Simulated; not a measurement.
**Mn started on a Si site in α-quartz SiO2, 72 atoms, charge +3**

Theory: DFT, PBEsol, PAW, plane waves.

Command:

```sh
dft run in.yaml --threads 8 --pin off --max-ram 118750MiB --runs-dir r --events-out ev --progress --plain --backend cuda --devices 0,
```

The input less its lattice and atoms:

```yaml
crystal:
  symmetry: { detect: false }
kpoints:
  mp_grid: { grid: [1, 1, 1], shift: [0.25, 0.25, 0.25] }
hamiltonian:
  xc: pbesol
total_charge: 3
scf:
  occupations: { method: fermi_dirac, width: 0.01 }
relax:
  f_tol: 0.03
  max_steps: 80
  escape_saddle: false
  adjacent_minimum: "off"
output:
  forces: true
  eigenvalues: true
  populations: true
  charged_corrections: { epsilon: 4.5 }
```

Start:

```xyz
72
Lattice="9.9016 0.0000 0.0000 -4.9508 8.5751 0.0000 0.0000 0.0000 10.8859" Properties=species:S:1:pos:R:3 pbc="T T T"
Si   -2.6163    8.5645    1.8186
Si   -2.6346    8.5588    7.2395
Si   -0.1246    4.2906    1.8053
Si   -0.1181    4.2753    7.2632
Si    7.2759    0.0049    1.8267
Si    2.3085    8.5491    7.2609
Si    4.7637    4.3310    1.7991
Si    4.7966    4.3071    7.2729
Si   -1.1673    2.0291    3.5895
Si   -1.1424    2.0413    9.0943
Si    6.2688    6.2875    3.6163
Si   -3.6351    6.3148    9.1041
Si    3.7701    2.0091    3.6371
Si    3.7644    2.0536    9.0898
Si    1.3165    6.3103    3.6193
Si    1.3142    6.3311    9.0698
Si    1.3072    2.2920    0.0281
Si   -1.1930    6.5648   10.8551
Si   -1.1731    6.5324    5.4633
Si    6.2586    2.3008    0.0037
Si    6.2643    2.2909    5.4687
Si    3.7827    6.5564   10.8825
Si    3.8142    6.5656    5.4618
Mn    1.2673    2.2860    5.4316
O     1.3708    1.1640    1.1942
O     1.3962    1.1344    6.6154
O    -1.0907    5.4285    1.1277
O    -1.1329    5.4219    6.6273
O     6.3330    1.1376    1.1709
O     6.3510    1.1461    6.6361
O     3.8773    5.4038    1.1667
O     3.8673    5.4160    6.6358
O     3.2833    0.6503    2.9720
O     3.2928    0.6160    8.4141
O     0.7847    4.9222    2.9963
O     0.8147    4.9209    8.4102
O     8.2123    0.6325    3.0284
O     8.2252    0.6070    8.4445
O     5.7492    4.9328    2.9551
O     5.7476    4.9058    8.4148
O     2.7897    2.5456    4.7789
O     2.7800    2.4945   10.2500
O     0.3142    6.7820    4.8203
O     0.2708    6.8127   10.2582
O     7.7423    2.5280    4.7775
O     7.6898    2.5251   10.2289
O     5.2642    6.7831    4.8076
O     5.2558    6.8452   10.2596
O     0.3019    1.7542    4.2666
O     0.2976    1.7768    9.7362
O    -2.1540    6.0406    4.2764
O    -2.1889    6.1037    9.7556
O     5.2667    1.7716    4.3175
O     5.2405    1.7646    9.7247
O     2.7530    6.0448    4.2633
O     2.7439    6.0663    9.6865
O    -1.0754    3.1259    2.4568
O    -1.0594    3.1440    7.9626
O    -3.5932    7.4290    2.4562
O    -3.5762    7.4262    7.9041
O     3.8869    3.1373    2.4716
O     3.8356    3.1525    7.9303
O     1.4022    7.4244    2.4527
O     1.3618    7.4463    7.8814
O     0.7971    3.6339    0.6548
O     0.7990    3.6735    6.1217
O    -1.6650    7.9563    0.6419
O    -1.6654    7.9588    6.1263
O     5.7477    3.6547    0.6651
O     5.7344    3.6546    6.1392
O     3.3002    7.9707    0.6707
O     3.2845    7.9636    6.0860
```

Steps:

```csv
step,energy less the first (eV),largest force component (eV/Å)
start,0.000,3.815
1,-1.084,2.822
2,-2.263,0.603
3,-2.334,0.153
4,-2.338,0.048
5,-2.340,0.027
```

End:

```
Si Mn O
1.0
     9.90164    0.00000    0.00000
    -4.95082    8.57507    0.00000
     0.00000    0.00000   10.88588
Si Mn O
23 1 48
Direct
  0.23033 0.99874 0.16306
  0.23779 0.98456 0.67427
  0.24302 0.50581 0.16561
  0.22577 0.50499 0.67958
  0.72921 0.99704 0.16294
  0.73814 0.99997 0.66799
  0.73799 0.50397 0.16599
  0.73589 0.50498 0.66929
  0.98482 0.23990 0.32600
  0.99789 0.22861 0.83893
  0.99971 0.73718 0.33227
  0.99801 0.73100 0.83908
  0.50530 0.22651 0.32231
  0.50493 0.24263 0.83483
  0.50333 0.73388 0.33318
  0.50499 0.73893 0.83431
  0.26862 0.26833 0.00101
  0.26776 0.76714 0.00060
  0.26628 0.76256 0.49428
  0.76489 0.26546 0.00049
  0.76436 0.26822 0.50712
  0.76517 0.76549 0.00042
  0.76924 0.76888 0.50065
  0.26106 0.26165 0.49998
  0.20968 0.14031 0.11127
  0.20379 0.12247 0.60240
  0.21337 0.64015 0.11083
  0.20053 0.62566 0.59986
  0.70073 0.13345 0.10833
  0.71295 0.13810 0.61267
  0.70452 0.63441 0.10834
  0.70945 0.63963 0.60973
  0.36147 0.06722 0.27462
  0.36865 0.08003 0.77409
  0.36857 0.56842 0.27740
  0.36591 0.57440 0.77567
  0.86104 0.07398 0.27223
  0.86775 0.06773 0.77689
  0.86474 0.57318 0.27608
  0.86464 0.57063 0.77827
  0.42250 0.29261 0.43440
  0.43168 0.29636 0.94394
  0.42997 0.79094 0.44156
  0.42985 0.79640 0.93995
  0.92501 0.30029 0.43862
  0.92798 0.29020 0.94535
  0.93263 0.79839 0.44205
  0.92957 0.79407 0.94515
  0.12324 0.20558 0.39641
  0.13900 0.20809 0.89183
  0.13699 0.71070 0.38795
  0.13581 0.70445 0.89270
  0.62712 0.20314 0.40195
  0.63833 0.21108 0.88971
  0.63763 0.70677 0.39306
  0.63564 0.70534 0.89146
  0.07915 0.36940 0.22505
  0.06750 0.36072 0.72809
  0.06904 0.86777 0.22413
  0.07182 0.86244 0.72900
  0.57371 0.36520 0.22489
  0.57012 0.36985 0.72448
  0.56981 0.86336 0.22466
  0.57362 0.86508 0.72369
  0.29713 0.43212 0.05706
  0.29063 0.42199 0.56654
  0.29265 0.93029 0.05599
  0.29677 0.92285 0.56211
  0.79513 0.42813 0.06060
  0.79315 0.43143 0.56115
  0.79241 0.92868 0.05704
  0.79932 0.93335 0.55772
```

Self-consistency was reached.

Time: 10 s of wall time on one NVIDIA GB300 with 8 processor threads, on a host shared with other runs; peak host memory 1.9 GiB.

How much energy did the relaxation gain, and which atom moved most?

2.34 eV in 5 steps, from a start with small random displacements; atom 4 (Si) moved 0.21 Å, the median atom 0.06 Å (drift of the whole cell removed).

The run had no spin, and a state with a moment may lie lower. The one k point has no symmetry partners, which can distort the end along one axis.
